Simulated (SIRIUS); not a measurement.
The system is Zr.

```xyz
3
Lattice="4.2991 0.0000 0.0000 0.0000 4.2991 0.0000 0.0000 0.0000 4.2991" Properties=species:S:1:pos:R:3 pbc="T T T"
Zr    2.1496    0.0000    0.0000
Zr    0.0000    2.1496    0.0000
Zr    0.0000    0.0000    2.1496
```

The cell was built by a generator and needn't be a form met in nature.

Base run:

| Property | Result |
| --- | --- |
| Program | SIRIUS 7.10.0 |
| Functional | PBE |
| Potentials or basis | PseudoDojo 0.4.1 PBE standard (scalar relativistic) |
| Cutoff | 915 eV |
| Density cutoff | 3659 eV |
| k mesh | 6 × 6 × 6 |
| Occupations | fermi-dirac, width 0.05 eV |
| Spin | no spin polarisation |
| Hubbard terms | Zr d U = 8 eV |

Its results: band gap on the k mesh none (metal or under the smearing width); pressure 31.0 GPa.

Q: The run is repeated on the same cell with these changes: hubbard terms from Zr d U = 8 eV to none; hubbard projectors from orthogonalised atomic orbitals to none; start of the occupations from the program's own to none. What comes out?

A: Band gap on the k mesh none (metal or under the smearing width); pressure 0.0 GPa.

Caveats: the pressure on the cell as given is tens of GPa (some runs); U without spin polarisation on a metal has little footing (some runs); the U is typed as a test and isn't derived for this compound (some runs).

Wall-clock times with 3 atoms in the input: PBE single point, 66 s; PBE+U single point, 5.6 min. They ran on one thread of Arm Neoverse V2. Each time covers all that its run computed. The hosts were shared, so the times are rough.
